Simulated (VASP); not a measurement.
Wanted: the native input for a VASP 6.6.1 run.

```yaml
Task: band structure
Functional: PBEsol
Potentials_or_basis: VASP PAW PBE potentials, release 64 (In_d, Al, N)
Cutoff: 520 eV
k_mesh: 11 × 7 × 11
Occupations: gaussian, width 0.02 eV
Spin: no spin polarisation
Further_INCAR_settings: ALGO = Fast; EDIFF = 1e-06; NBANDS = 31
```

The system is Al3InN4.

```xyz
8
Lattice="-3.2361 0.0000 0.0000 0.0000 5.6051 0.0000 1.6181 -2.8026 -5.1894" Properties=species:S:1:pos:R:3 pbc="T T T"
In   -1.6181    0.9342   -2.5984
Al    0.0000    3.7367   -2.5984
Al    0.0000    1.8684   -0.0037
Al   -1.6181    4.6709   -0.0037
N    -1.6181    0.9342   -0.6190
N     0.0000    3.7367   -0.6190
N    -1.6181   -0.9342   -3.2137
N     0.0000    1.8684   -3.2137
```

The cell comes from a database or a generator and needn't be the stable form of this composition.

These files were run (other wordings do the same):

POSCAR

```
Al3InN4
1.0
   -3.2361101500      0.0000000000      0.0000000000
    0.0000000000      5.6051071800      0.0000000000
    1.6180550700     -2.8025535900     -5.1893756100
In Al N
1 3 4
Direct
    0.7503564900      0.4170231600      0.5007130000
    0.2503564900      0.9170231600      0.5007130000
    0.0003565100      0.3336898400      0.0007130000
    0.5003565100      0.8336898400      0.0007130000
    0.5596435000      0.2263101600      0.1192870000
    0.0596434900      0.7263101600      0.1192870000
    0.8096435000      0.1429768300      0.6192870000
    0.3096435000      0.6429768400      0.6192870000
```

INCAR.step1

```
SYSTEM = Al3InN4
ALGO = Fast ; EDIFF = 1E-6
ENCUT = 520 ; GGA = PS
ISIF = 2 ; ISMEAR = 0
KPAR = 2 ; LASPH = .TRUE.
LCHARG = .TRUE. ; LREAL = .FALSE.
LWAVE = .FALSE. ; NBANDS = 31
NELM = 60 ; PREC = Accurate
SIGMA = 0.02
```

KPOINTS.step1

```
k-points
0
G
  11 7 11
  0 0 0
```

INCAR.step2

```
SYSTEM = Al3InN4
ALGO = Fast ; EDIFF = 1E-6
ENCUT = 520 ; GGA = PS
ICHARG = 11 ; ISIF = 2
ISMEAR = 0 ; KPAR = 2
LASPH = .TRUE. ; LCHARG = .FALSE.
LREAL = .FALSE. ; LWAVE = .FALSE.
NBANDS = 31 ; NELM = 60
PREC = Accurate ; SIGMA = 0.05
```

KPOINTS.step2

```
path GXLTWRX1ZGYSW,L1Y,Y1Z
15
line-mode
reciprocal
 0.0000000000  0.0000000000  0.0000000000  G
 0.5486100864  0.0000000000 -0.2743050432  X

 0.5486100864  0.0000000000 -0.2743050432  X
 0.5486100864 -0.3541697426 -0.0972201719  L

 0.5486100864 -0.3541697426 -0.0972201719  L
 0.5000000000 -0.5000000000  0.0000000000  T

 0.5000000000 -0.5000000000  0.0000000000  T
 0.5000000000 -0.5000000000 -0.2500000000  W

 0.5000000000 -0.5000000000 -0.2500000000  W
 0.5000000000  0.0000000000 -0.5000000000  R

 0.5000000000  0.0000000000 -0.5000000000  R
 0.4513899136  0.0000000000 -0.7256949568  X1

 0.4513899136  0.0000000000 -0.7256949568  X1
 0.0000000000  0.0000000000 -0.5000000000  Z

 0.0000000000  0.0000000000 -0.5000000000  Z
 0.0000000000  0.0000000000  0.0000000000  G

 0.0000000000  0.0000000000  0.0000000000  G
 0.0000000000 -0.6458302574  0.3229151287  Y

 0.0000000000 -0.6458302574  0.3229151287  Y
 0.0000000000 -0.5000000000  0.0000000000  S

 0.0000000000 -0.5000000000  0.0000000000  S
 0.5000000000 -0.5000000000 -0.2500000000  W

 0.4513899136 -0.6458302574  0.0972201719  L1
 0.0000000000 -0.6458302574  0.3229151287  Y

 0.0000000000 -0.3541697426 -0.3229151287  Y1
 0.0000000000  0.0000000000 -0.5000000000  Z
```

Potentials or basis: VASP PAW PBE potentials, release 64 (In_d, Al, N).

The run is started by

```console
$ cat potpaw_PBE.64/In_d/POTCAR potpaw_PBE.64/Al/POTCAR potpaw_PBE.64/N/POTCAR > POTCAR
$ cp INCAR.step1 INCAR
$ cp KPOINTS.step1 KPOINTS
$ mpirun -np 2 vasp_std > vasp.out
$ cp INCAR.step2 INCAR
$ cp KPOINTS.step2 KPOINTS
$ mpirun -np 2 vasp_std > vasp.out
```

Results of the run:

```yaml
Band_gap_on_the_k_mesh: 2.28 eV, direct
Band_gap_along_the_path: 2.28 eV, direct
```

Caveat: the log is that of the step along the path at fixed density, whose energy, stress, charges and moments have no meaning; spin-orbit coupling is left out, which moves the levels of the heavy elements.

Wall time 8.7 min on 2 MPI ranks on AMD EPYC 9R45 (Zen 5) (shared host), peak memory 0.62 GiB a rank.
